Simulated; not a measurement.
Level of theory: DFT PBE, scalar-relativistic, plane waves, PAW. Several structures of Sr2I were relaxed, and the powder pattern of one of them was computed from 10° to 70° in 2θ (λ = 1.5406 Å; lines under 1 % are left out).

Cu Kα1 powder pattern (kinematic, no thermal factors).
```tsv
2θ (°)	relative intensity
18.41	40
21.29	3
30.29	100
35.68	22
37.33	1
43.37	19
47.49	10
48.80	2
53.81	39
57.37	7
63.01	12
66.25	7
```

Question: Which structure gives it?
A.

```cif
data_structure
_symmetry_space_group_name_H-M 'P6/mmm'
_symmetry_Int_Tables_number 191
_cell_length_a 6.6379
_cell_length_b 6.6379
_cell_length_c 4.0738
_cell_angle_alpha 90.000
_cell_angle_beta 90.000
_cell_angle_gamma 120.000
_cell_volume 155.45
loop_
_atom_site_label
_atom_site_type_symbol
_atom_site_symmetry_multiplicity
_atom_site_Wyckoff_symbol
_atom_site_fract_x
_atom_site_fract_y
_atom_site_fract_z
_atom_site_occupancy
Sr1 Sr 2 d 0.33333 0.66667 0.50000 1
I1 I 1 a 0.00000 0.00000 0.00000 1
```

B.

```cif
data_structure
_symmetry_space_group_name_H-M 'Pnnm'
_symmetry_Int_Tables_number 58
_cell_length_a 7.5709
_cell_length_b 8.9986
_cell_length_c 4.2727
_cell_angle_alpha 90.000
_cell_angle_beta 90.000
_cell_angle_gamma 90.000
_cell_volume 291.09
loop_
_atom_site_label
_atom_site_type_symbol
_atom_site_symmetry_multiplicity
_atom_site_Wyckoff_symbol
_atom_site_fract_x
_atom_site_fract_y
_atom_site_fract_z
_atom_site_occupancy
Sr1 Sr 4 g 0.30717 0.83504 0.50000 1
I1 I 2 a 0.50000 0.50000 0.50000 1
```

C.

```cif
data_structure
_symmetry_space_group_name_H-M 'Fm-3m'
_symmetry_Int_Tables_number 225
_cell_length_a 8.3388
_cell_length_b 8.3388
_cell_length_c 8.3388
_cell_angle_alpha 90.000
_cell_angle_beta 90.000
_cell_angle_gamma 90.000
_cell_volume 579.85
loop_
_atom_site_label
_atom_site_type_symbol
_atom_site_symmetry_multiplicity
_atom_site_Wyckoff_symbol
_atom_site_fract_x
_atom_site_fract_y
_atom_site_fract_z
_atom_site_occupancy
Sr1 Sr 8 c 0.25000 0.75000 0.75000 1
I1 I 4 a 0.00000 0.00000 0.00000 1
```

D.

```cif
data_structure
_symmetry_space_group_name_H-M 'P-3m1'
_symmetry_Int_Tables_number 164
_cell_length_a 4.3350
_cell_length_b 4.3350
_cell_length_c 8.4472
_cell_angle_alpha 90.000
_cell_angle_beta 90.000
_cell_angle_gamma 120.000
_cell_volume 137.47
loop_
_atom_site_label
_atom_site_type_symbol
_atom_site_symmetry_multiplicity
_atom_site_Wyckoff_symbol
_atom_site_fract_x
_atom_site_fract_y
_atom_site_fract_z
_atom_site_occupancy
Sr1 Sr 2 d 0.33333 0.66667 0.80136 1
I1 I 1 b 0.00000 0.00000 0.50000 1
```

Answer: C. Its strongest line, at 2θ = 30.29°, has d = λ/(2 sin θ) = 2.948 Å and is the (2 2 0) reflection of the conventional Fm-3m cell with a = 8.339 Å. The others have their strongest lines at 26.8° (A); 23.9° (B); 26.0° (D).

The cells needn't be stable.
